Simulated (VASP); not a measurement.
C3OH6, in a box:

```
C O H
1.0
    14.32816    0.00000    0.00000
     0.00000   14.82816    0.00000
     0.00000    0.00000   15.32816
C O H
3 1 6
Cartesian
  7.6456 8.1731 6.7472
  6.6999 7.2659 7.4811
  6.9201 6.8825 8.8825
  7.1851 5.9431 7.8175
  8.6671 8.0656 7.1374
  7.3347 9.2229 6.8659
  7.6575 7.9477 5.6706
  5.6640 7.2614 7.1184
  6.0698 6.6346 9.5254
  7.8112 7.2579 9.3975
```

Base run:

- Program: VASP 6.6.1
- Functional: RPBE
- Potentials or basis: VASP PAW PBE potentials, release 64 (C, O, H)
- Cutoff: 400 eV
- k mesh: 1 × 1 × 1
- Occupations: gaussian, width 0.01 eV
- Spin: no spin polarisation

Its results: gap between the frontier levels 5.52 eV; largest force 0.357 eV/Å.

Question: The run is repeated on the same cell with these changes: functional from RPBE to PBE. What comes out?

Answer: Gap between the frontier levels 5.63 eV; largest force 0.037 eV/Å.

Caveats: the PAW data sets were made with another functional, which shifts forces and pressure a little (some runs).

A k mesh can miss the band edges.

Not every run made on this cell is shown here.

Wall time of the runs with 10 atoms in the input: PBE single point, 89 s; RPBE single point, 1.7 min. They ran on 4 MPI ranks of Intel Xeon Platinum 8488C (Sapphire Rapids). Launch command: `mpirun -np 4 vasp_gam > vasp.out`. This isn't a like-for-like benchmark. The hosts were shared with other jobs, which can slow a run.
